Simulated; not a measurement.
AlAs in the zincblende structure, relaxed with r2SCAN in a PAW code. Space group F-43m (No. 216), cubic; conventional cell a = 5.678 Å, 22.88 Å³ an atom. Al is surrounded by 4 As at 2.46 Å; As is surrounded by 4 Al at 2.46 Å.

The axes x, y and z are those of this cell:
```xyz
2
Lattice="0.0000 2.8389 2.8389 2.8389 0.0000 2.8389 2.8389 2.8389 0.0000" Properties=species:S:1:pos:R:3 pbc="T T T"
Al    0.0000    0.0000    0.0000
As    1.4195    1.4195    1.4195
```

Unstrained: With PBE the valence top lies at Γ and the conduction bottom at X, 1.460 eV higher; the smallest vertical gap, at Γ, is 1.983 eV. The r2SCAN gap is indirect, 1.815 eV (Γ to X), below the direct gap of 2.631 eV at Γ. HSE06 gives an indirect gap of 2.093 eV, from Γ to X; the least direct gap is 2.875 eV at Γ. Meshes: PBE 8×8×8, r2SCAN 8×8×8, HSE06 6×6×6. Strains are changes of length per length, and xy shears are angles. After each strain the atoms were relaxed again with r2SCAN within the symmetry that the strain leaves, so tilts or polar shifts that break it weren't tested; points keep the names that they have in the unstrained zone. No spin polarisation and no zero-point or thermal motion.

(1) Apply uniaxial +5.0 % along x, other directions held. How far does the gap move, against the unstrained cell?

(2) Estimate what uniaxial +5.0 % along [111], other directions held does to the gap.

(3) One strain changed the r2SCAN stress by xx +2.46, yy +2.46, zz +2.46, xy -1.23, xz -1.23, yz -1.23 GPa (compression positive) and the gap by -0.171 eV (PBE), -0.171 eV (r2SCAN), -0.173 eV (HSE06). Which kind of strain was it, and roughly how large?

(4) One strain changed the r2SCAN stress by xx -8.11, yy -8.11, zz -8.11 GPa (compression positive) and the gap by -0.572 eV (PBE), -0.380 eV (r2SCAN), -0.440 eV (HSE06). Which kind of strain was it, and roughly how large?

(5) One strain changed the r2SCAN stress by xx +0.09, yy +0.09, zz -0.04, xy +2.92 GPa (compression positive) and the gap by -0.343 eV (PBE), -0.364 eV (r2SCAN), -0.355 eV (HSE06). Which kind of strain was it, and roughly how large?

Results:

(1) PBE: the gap goes from 1.460 to 1.382 eV (-0.078 eV); with r2SCAN the top three valence levels at Γ, degenerate before, become 2+1 from the top over 264 meV. r2SCAN: the gap goes from 1.815 to 1.717 eV (-0.098 eV). HSE06: the gap goes from 2.093 to 2.002 eV (-0.091 eV). The r2SCAN energy rises by 20.3 meV an atom.

(2) PBE: the gap goes from 1.460 to 1.362 eV (-0.098 eV); with r2SCAN the top three valence levels at Γ, degenerate before, become 2+1 from the top over 368 meV. r2SCAN: the gap goes from 1.815 to 1.695 eV (-0.120 eV). HSE06: the gap goes from 2.093 to 1.984 eV (-0.109 eV). The r2SCAN energy rises by 25.7 meV an atom.

(3) Epitaxial -2.0 % in the plane normal to [111], free normal strain +1.00 %. The pattern of the stress gives the kind; the size needs the stiffness, so it is an estimate.

(4) Isotropic +5.0 % on every length. The pattern of the stress gives the kind; the size needs the stiffness, so it is an estimate.

(5) Xy shear, engineering strain (angle) -5.0 %. The pattern of the stress gives the kind; the size needs the stiffness, so it is an estimate.

Spin-orbit coupling is left out.

The meshes of the hybrids are coarse, so their gaps aren't converged to the digits shown.

The splittings at Γ are without spin-orbit coupling, which regroups them where it is of like size or larger.

Wall-clock times with 2 atoms in the input: PBE single point (6 runs), 3.5 to 8.3 s each; r2SCAN single point (6 runs), 7.8 to 14 s each; HSE06 single point (6 runs), 2.4 to 4.3 min each. They ran on 2 threads (processor not recorded). Launch command: `dft run input.yaml --threads 2 --pin off --max-ram 2211MiB --backend cpu --events-out ev --progress --plain --runs-dir out`. Each time covers all that its run computed. The program was a development build.
